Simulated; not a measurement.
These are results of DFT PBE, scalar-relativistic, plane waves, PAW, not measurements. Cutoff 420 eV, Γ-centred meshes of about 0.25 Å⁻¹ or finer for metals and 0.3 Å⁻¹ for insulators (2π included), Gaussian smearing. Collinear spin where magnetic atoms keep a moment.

Relaxed structures of FeMoSe₄, with energies over the first row. Coordination counts Se atoms around Fe and Mo (those within 1.25 times the shortest such distance or 1.15 times the sum of covalent radii, 1.27 where that leaves under three; a plus sign parts nearer from farther groups).

```json
{"#": "1", "form": "P-3m1", "sites": "Fe 1a; Mo 1b; Se 2d, 2d", "V (Å³/atom)": "22.6", "coordination": "Fe 6, Mo 6", "ΔE (meV/atom)": "0", "moments": "ferromagnetic moments up to 1.5 μB"}
{"#": "2", "form": "R-3m", "sites": "Fe 3a; Mo 3b; Se 6c, 6c", "V (Å³/atom)": "18.9", "coordination": "Fe 2+6, Mo 8", "ΔE (meV/atom)": "375", "moments": "ferromagnetic moments up to 2.6 μB"}
```

A further structure, relaxed alike (ferromagnetic moments up to 1.9 μB):

```cif
data_structure
_symmetry_space_group_name_H-M 'P-6m2'
_symmetry_Int_Tables_number 187
_cell_length_a 3.3074
_cell_length_b 3.3074
_cell_length_c 14.9878
_cell_angle_alpha 90.000
_cell_angle_beta 90.000
_cell_angle_gamma 120.000
_cell_volume 141.99
loop_
_atom_site_label
_atom_site_type_symbol
_atom_site_symmetry_multiplicity
_atom_site_Wyckoff_symbol
_atom_site_fract_x
_atom_site_fract_y
_atom_site_fract_z
_atom_site_occupancy
Fe1 Fe 1 b 0.00000 0.00000 0.50000 1
Mo1 Mo 1 a 0.00000 0.00000 0.00000 1
Se1 Se 2 h 0.33333 0.66667 0.39993 1
Se2 Se 2 i 0.66667 0.33333 0.88834 1
```

Question: Place it among the others.

Answer: It is the lowest, 96 meV/atom below row 1, with space group P-6m2 (No. 187) and 23.7 Å³/atom. Counting Se atoms around Fe and Mo, this cell and row 1 both have Fe 6, Mo 6. Fe has 6 Se at 2.43 Å; Mo has 6 Se at 2.54 Å; Se on its first site is surrounded by 3 Fe at 2.43 Å; Se on its second site is surrounded by 3 Mo at 2.54 Å.

Weakly bound directions are ill-defined at this level, which has no dispersion term (P-6m2, P-3m1), and this can change margins and order among such cells. No Hubbard U is applied to the 3d shell of Fe. Another magnetic order may lie lower. Cells relaxed within their symmetry can be saddle points. Some structure types and database cells were kept out of the candidates from the start, so a known form may be missing.

Wall time of the runs, where recorded: PBE phonon run, 5.3 min on 3 threads; PBE cell relaxation (3 runs, 6 atoms), 1.8 to 7.2 min each on one thread. They ran on Intel Xeon 6975P-C (Granite Rapids). Launch command of the longest: `dft run input.yaml --threads 1 --pin off --max-ram 2560MiB --backend cpu --events-out ev --progress --plain --runs-dir out`. The times give a sense of scale, and aren't a controlled comparison. The hosts were shared with other jobs. The program was a development build.
